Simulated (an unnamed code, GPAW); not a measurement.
## Geometry or basis: what sets the conductance of furan-2,5-dithiol between two Pd chains

Aim: the conductance of furan-2,5-dithiol between two Pd chains after relaxation, and whether geometry, basis or functional moves it most.

Calculated with GPAW 26.7.0 and the unnamed code; unnamed-code plane waves; relaxation of the junction with the lead ends held; PAW set soft_1, in the first sound run; inputs show where later runs differ.

This is a report of a sequence of runs, with most program output left out.

**1. The structure**

The cell holds 25 atoms: 16 Pd, 2 S, 4 C, 1 O and 2 H. Its edges and angles: a = 14.107 Å, b = 9.000 Å, c = 45.614 Å, α = 90.0°, β = 90.0°, γ = 90.0°. Regions: left lead, 8 atoms (8 Pd); channel, 9 atoms (2 S, 4 C, 1 O and 2 H); right lead, 8 atoms (8 Pd). Vacuum lies along a and b. The structure is stacked along c, and the current runs across the ab planes.

**2. Relaxation**

Transmission follows bond lengths closely, so the atoms between the held lead ends are relaxed first, from a slightly shaken start that lets symmetry break.

Contents of input.yaml:

```yaml
crystal:
  lattice:
    - [14.1071481532, 0.0, 0.0]
    - [0.0, 9.0, 0.0]
    - [0.0, 0.0, 45.6141868872]
  atoms:
    - { symbol: Pd, position: [0.5, 0.5, 0.027403755] }
    - { symbol: Pd, position: [0.5, 0.5, 0.0822112649] }
    - { symbol: Pd, position: [0.5, 0.5, 0.1370187748] }
    - { symbol: Pd, position: [0.5, 0.5, 0.1918262847] }
    - { symbol: Pd, position: [0.5, 0.5, 0.2466337946] }
    - { symbol: Pd, position: [0.5, 0.5, 0.3014413045] }
    - { symbol: Pd, position: [0.5007528942, 0.4999834488, 0.3558991877] }
    - { symbol: Pd, position: [0.4951586959, 0.5000623846, 0.4116662457] }
[... 13 atom lines left out ...]
    - { symbol: Pd, position: [0.5, 0.5, 0.8081737153] }
    - { symbol: Pd, position: [0.5, 0.5, 0.8629812252] }
    - { symbol: Pd, position: [0.5, 0.5, 0.9177887351] }
    - { symbol: Pd, position: [0.5, 0.5, 0.972596245] }
kpoints:
  mp_grid: { grid: [1, 1, 2] }
hamiltonian:
  xc: pbe
  pseudopotentials: { kind: paw, paw: { folder: soft_1 } }
scf:
  occupations: { method: fermi_dirac, width: 0.1 }
relax:
  f_tol: 0.03
  max_steps: 80
  constraints: [{ sites: [0, 1, 2, 3, 4, 5, 19, 20, 21, 22, 23, 24] }]
```

Command:

```
$ dft run input.yaml --threads 4 --pin off --max-ram 8192MiB --backend cpu --events-out ev --progress --plain --runs-dir out
```

Run time: 10 min. Hardware: 4 threads of Arm Neoverse V2, shared host; peak memory 6.3 GiB.

Step by step:

```
step  energy less that of the first step (eV)  largest force component (eV/Å)
   1                                   0.0000                          3.2361
   2                                  -0.3249                          1.4932
   3                                  -0.4454                          0.8205
   4                                  -0.5176                          0.5067
   5                                  -0.5559                          0.3440
   6                                  -0.5689                          0.1007
   7                                  -0.5741                          0.1275
   8                                  -0.5793                          0.0344
   9                                  -0.5802                          0.0182
  10                                  -0.5812                          0.0469
  11                                  -0.5823                          0.0311
  12                                  -0.5847                          0.0350
  13                                  -0.5851                          0.0582
  14                                  -0.5865                          0.0340
  15                                  -0.5869                          0.0206
  16                                  -0.5873                          0.0105
  17                                  -0.5875                          0.0135
```

The atoms that moved most (Å):

```
atom      dx      dy      dz  length
Pd19   0.189  -0.750   0.064   0.776
 Pd7  -0.630  -0.071  -0.043   0.635
  S9   0.558  -0.081   0.071   0.568
 O11   0.324  -0.070   0.325   0.464
 S16  -0.072  -0.011   0.456   0.462
Pd18  -0.073   0.330   0.275   0.436
 C10   0.400  -0.062   0.109   0.419
 H12   0.273  -0.062  -0.241   0.369
```

The relaxed structure:

```cif
data_structure
_symmetry_space_group_name_H-M 'P 1'
_symmetry_Int_Tables_number 1
_cell_length_a 14.1071
_cell_length_b 9.0000
_cell_length_c 45.6142
_cell_angle_alpha 90.000
_cell_angle_beta 90.000
_cell_angle_gamma 90.000
_cell_volume 5791.37
loop_
_atom_site_label
_atom_site_type_symbol
_atom_site_fract_x
_atom_site_fract_y
_atom_site_fract_z
_atom_site_occupancy
Pd1 Pd 0.50000 0.50000 0.02740 1
Pd2 Pd 0.50000 0.50000 0.08221 1
Pd3 Pd 0.50000 0.50000 0.13702 1
Pd4 Pd 0.50000 0.50000 0.19183 1
Pd5 Pd 0.50000 0.50000 0.24663 1
Pd6 Pd 0.50000 0.50000 0.30144 1
Pd7 Pd 0.45610 0.49215 0.35495 1
Pd8 Pd 0.51625 0.49058 0.40967 1
S9 S 0.39575 0.48920 0.44020 1
C10 C 0.40516 0.49234 0.47711 1
O11 O 0.48647 0.49141 0.49383 1
H12 H 0.25230 0.49707 0.48871 1
C13 C 0.32530 0.49620 0.49620 1
C14 C 0.45894 0.49560 0.52334 1
C15 C 0.35863 0.49820 0.52454 1
S16 S 0.54336 0.49647 0.54949 1
H17 H 0.31841 0.50072 0.54481 1
Pd18 Pd 0.49540 0.53712 0.59529 1
Pd19 Pd 0.51538 0.41483 0.64619 1
Pd20 Pd 0.50000 0.50000 0.69856 1
Pd21 Pd 0.50000 0.50000 0.75337 1
Pd22 Pd 0.50000 0.50000 0.80817 1
Pd23 Pd 0.50000 0.50000 0.86298 1
Pd24 Pd 0.50000 0.50000 0.91779 1
Pd25 Pd 0.50000 0.50000 0.97260 1
```

This step gave:

```yaml
free_energy: -114933.2580 eV
smearing_term_ts: 1.615 eV
symmetry_operations: 1
```

The relaxation lowered the energy of the cell by 0.587 eV.

**3. Plane-wave reference (PBE)**

A plane-wave run comes first: its basis does not favour the atoms, so it serves as the reference for the orbital bases.

This step: unnamed-code plane waves; Landauer transmission by layers, zero bias; PAW set soft_1 (unnamed code).

Contents of input.yaml:

```yaml
crystal:
  lattice:
    - [14.1071481532, 0.0, 0.0]
    - [0.0, 9.0, 0.0]
    - [0.0, 0.0, 45.6141868872]
  atoms:
    - { symbol: Pd, position: [0.5, 0.5, 0.027403755] }
    - { symbol: Pd, position: [0.5, 0.5, 0.0822112649] }
    - { symbol: Pd, position: [0.5, 0.5, 0.1370187748] }
    - { symbol: Pd, position: [0.5, 0.5, 0.1918262847] }
    - { symbol: Pd, position: [0.5, 0.5, 0.2466337946] }
    - { symbol: Pd, position: [0.5, 0.5, 0.3014413045] }
    - { symbol: Pd, position: [0.4560978044, 0.492146278, 0.3549486185] }
    - { symbol: Pd, position: [0.5162549817, 0.4905774327, 0.4096744158] }
[... 13 atom lines left out ...]
    - { symbol: Pd, position: [0.5, 0.5, 0.8081737153] }
    - { symbol: Pd, position: [0.5, 0.5, 0.8629812252] }
    - { symbol: Pd, position: [0.5, 0.5, 0.9177887351] }
    - { symbol: Pd, position: [0.5, 0.5, 0.972596245] }
kpoints:
  mp_grid: { grid: [1, 1, 2] }
hamiltonian:
  xc: pbe
  pseudopotentials: { kind: paw, paw: { folder: soft_1 } }
scf:
  occupations: { method: fermi_dirac, width: 0.1 }
output:
  transmission:
    leads: [[0, 1]]
    e_range: [-2, 2]
    de: 0.025
    kmesh: [1, 1]
    reduced_basis: true
  write_potential: true
  write_density: true
  volumetric_format: npy
```

The job ended after 2.3 h (4 threads; peak memory 6.7 GiB).

This step gave:

```yaml
free_energy: -114933.2576 eV
lead_level: 0 eV from the Fermi level
transmission_at_the_fermi_level_one_spin: 0.06466
open_channels_of_the_lead_at_the_fermi_level_one_spin: 4
step_of_the_potential_along_the_lead: 1.3 meV
offset_of_the_lead: 0 Å
filling_of_the_lead_less_its_bulk_value_in_size: 11 meV
conductance: 0.06279 G₀
```

One spin. Table of transmission, zone mean by energy, zero at the Fermi level:

```
energy (eV)  transmission, zone mean
     -2.000                   0.0383
     -1.900                   0.0949
     -1.800                    0.222
     -1.700                    0.305
     -1.600                    0.337
     -1.500                    0.363
     -1.450                    0.368
     -1.400                    0.361
     -1.300                    0.270
     -1.200                    0.114
     -1.100                   0.0520
     -1.000                   0.0564
     -0.900                    0.450
     -0.875                    0.501
     -0.800                    0.259
     -0.700                    0.209
     -0.600                    0.160
     -0.500                    0.974
     -0.400                    0.258
     -0.300                    0.157
     -0.200                   0.0848
     -0.100                   0.0748
      0.000                   0.0647
      0.100                   0.0366
      0.200                   7.1e-5
      0.300                    0.182
      0.400                  0.00377
      0.500                  0.00146
      0.600                   8.9e-4
      0.700                   6.4e-4
      0.800                   5.0e-4
      0.900                   4.2e-4
      1.000                   3.6e-4
      1.100                   3.2e-4
      1.200                   3.0e-4
      1.300                   2.8e-4
      1.400                   2.7e-4
      1.500                   2.7e-4
      1.600                   2.8e-4
      1.700                   3.0e-4
      1.800                   3.3e-4
      1.900                   3.7e-4
      2.000                   4.4e-4
```

One spin. Open channels, zone mean against energy, zero at the Fermi level:

energy (eV), open channels, zone mean and a bar from the least value:
```
   -2.000       3.00 ###############
   -1.900       3.00 ###############
   -1.800       3.00 ###############
   -1.700       3.00 ###############
   -1.600       3.00 ###############
   -1.500       3.00 ###############
   -1.400       3.00 ###############
   -1.300       3.00 ###############
   -1.200       3.00 ###############
   -1.100       5.00 ##############################
   -1.000       5.00 ##############################
   -0.900       5.00 ##############################
   -0.800       5.00 ##############################
   -0.700       5.00 ##############################
   -0.600       5.00 ##############################
   -0.500       4.00 ######################
   -0.400       4.00 ######################
   -0.300       4.00 ######################
   -0.200       4.00 ######################
   -0.100       4.00 ######################
    0.000       4.00 ######################
    0.100       4.00 ######################
    0.200       1.00 
    0.300       1.00 
    0.400       1.00 
    0.500       1.00 
    0.600       1.00 
    0.700       1.00 
    0.800       1.00 
    0.900       1.00 
    1.000       1.00 
    1.100       1.00 
    1.200       1.00 
    1.300       1.00 
    1.400       1.00 
    1.500       1.00 
    1.600       1.00 
    1.700       1.00 
    1.800       1.00 
    1.900       1.00 
    2.000       1.00
```

Crystal 0, spin -, k parallel (0, 0); distinct values, listed up to 1.5 1/Å. Im kz of the slowest decaying states against energy, zero at the Fermi level:

```
energy (eV)  decay 1 (Å⁻¹)  decay 2 (Å⁻¹)  decay 3 (Å⁻¹)  decay 4 (Å⁻¹)
     -2.000          0.728          0.818          0.819           1.31
     -1.800          0.679          0.728          0.729           1.29
     -1.600          0.614          0.614          0.625           1.27
     -1.400          0.452          0.453          0.565           1.25
     -1.200         0.0751         0.0777          0.497           1.23
     -1.000          0.418           1.21           1.26           1.27
     -0.800          0.320           1.19           1.24           1.25
     -0.600          0.174           1.17           1.22           1.22
     -0.400          0.395          0.395           1.15           1.20
     -0.200          0.551          0.551           1.12           1.18
      0.000          0.656           1.10           1.16           1.16
      0.200         0.0868         0.0871          0.102          0.734
      0.400          0.177          0.177          0.225          0.797
      0.600          0.228          0.228          0.302          0.850
      0.800          0.263          0.263          0.361          0.894
      1.000          0.288          0.289          0.411          0.932
      1.200          0.306          0.307          0.454          0.963
      1.400          0.319          0.320          0.492          0.940
      1.600          0.325          0.327          0.525          0.916
      1.800          0.327          0.330          0.555          0.892
      2.000          0.324          0.327          0.582          0.868
```

Crystal 0, spin -, k parallel (0, 0). Re kz of states that move upwards against energy, zero at the Fermi level:

```
energy (eV)  channel 1 (Å⁻¹)  channel 2 (Å⁻¹)  channel 3 (Å⁻¹)  channel 4 (Å⁻¹)  channel 5 (Å⁻¹)
    -2.0000           -0.781           -0.781            0.603                -                -
    -1.7500           -0.694           -0.694            0.646                -                -
    -1.5000           -0.616           -0.616            0.689                -                -
    -1.2500           -0.542           -0.542            0.735                -                -
    -1.0000           -0.470           -0.470            0.486            0.486            0.783
    -0.7500           -0.399           -0.399            0.818            0.818            0.837
    -0.5000           -0.325           -0.325           0.0758            0.899                -
    -0.2500           -0.244           -0.244            0.307            0.975                -
     0.0000           -0.141           -0.141            0.425             1.08                -
     0.2500            0.513                -                -                -                -
     0.5000            0.584                -                -                -                -
     0.7500            0.644                -                -                -                -
     1.0000            0.695                -                -                -                -
     1.2500            0.740                -                -                -                -
     1.5000            0.781                -                -                -                -
     1.7500            0.818                -                -                -                -
     2.0000            0.853                -                -                -                -
```

The electrostatic potential energy of an electron (with the applied field's), less the Fermi level, planar mean oscillates, so the rows of the table below give means over windows of 2.42 Å about each position, cut where the curve ends. Its first 14 maxima inside the range that stand out by 2 % of the span (Å: eV): 2.6: 5.13, 5.0: 5.13, 7.6: 5.12, 10.0: 5.10, 12.5: 5.08, 15.0: 4.98, 17.4: 4.83, 19.5: 4.11, 21.0: 4.59, 23.2: 4.20, 24.5: 3.85, 26.1: 4.68, 28.4: 4.80, 30.6: 4.98. Its first 14 minima: 1.3: 4.07, 3.7: 4.07, 6.3: 4.06, 8.7: 4.05, 11.3: 4.02, 13.8: 3.99, 16.3: 3.87, 18.7: 3.72, 20.0: 4.02, 22.5: 3.41, 23.9: 3.44, 24.8: 3.73, 27.1: 3.80, 29.5: 3.90.

The electrostatic potential energy of an electron (with the applied field's), less the Fermi level, planar mean by z; means over each step:

```
z (Å)  electrostatic potential energy of an electron (with the applied field's), less the Fermi level, planar mean (eV)
 1.21                                                                                                              4.62
 3.63                                                                                                              4.62
 6.05                                                                                                              4.62
 8.47                                                                                                              4.60
10.89                                                                                                              4.58
13.31                                                                                                              4.55
15.73                                                                                                              4.45
18.15                                                                                                              4.29
20.57                                                                                                              4.22
22.99                                                                                                              3.70
25.41                                                                                                              4.13
27.83                                                                                                              4.32
30.25                                                                                                              4.47
32.67                                                                                                              4.58
35.09                                                                                                              4.60
37.51                                                                                                              4.62
39.93                                                                                                              4.63
42.35                                                                                                              4.63
44.77                                                                                                              4.50
```

The valence density, planar mean oscillates, so the rows of the table below give means over windows of 2.42 Å about each position, cut where the curve ends. Its first 14 maxima inside the range that stand out by 2 % of the span (Å: e/Å³): 1.3: 0.138, 3.7: 0.137, 6.3: 0.138, 8.7: 0.137, 11.3: 0.138, 13.7: 0.136, 16.3: 0.136, 18.7: 0.140, 22.5: 0.0928, 24.1: 0.0576, 27.1: 0.136, 29.5: 0.138, 31.9: 0.136, 34.4: 0.138. Its first 14 minima: 2.6: 0.00962, 5.0: 0.00947, 7.6: 0.00959, 10.0: 0.00947, 12.5: 0.00962, 15.0: 0.0101, 17.4: 0.00878, 21.1: 0.0199, 23.2: 0.0429, 26.1: 0.0161, 28.4: 0.0110, 30.6: 0.0109, 33.1: 0.00955, 35.6: 0.00949.

The valence density, planar mean by z; means over each step:

```
z (Å)  valence density, planar mean (e/Å³)
 1.21                               0.0583
 3.63                               0.0582
 6.05                               0.0582
 8.47                               0.0582
10.89                               0.0580
13.31                               0.0580
15.73                               0.0585
18.15                               0.0597
20.57                               0.0293
22.99                               0.0609
25.41                               0.0346
27.83                               0.0613
30.25                               0.0598
32.67                               0.0563
35.09                               0.0567
37.51                               0.0572
39.93                               0.0575
42.35                               0.0578
44.77                               0.0704
```

T at the Fermi level is 0.0647 of 4 open channels a spin.

(Continued in part 2 of 3.)

[Logs are printed without paths, hosts, clocks, repeated set-up lines and the standing remarks that a program may print on its own settings, such as how far it seeks lower states.]

[Hosts, paths, dates, database ids (printed as entryN), source tags and the programs' standing remarks are cut or masked in the printed files.]
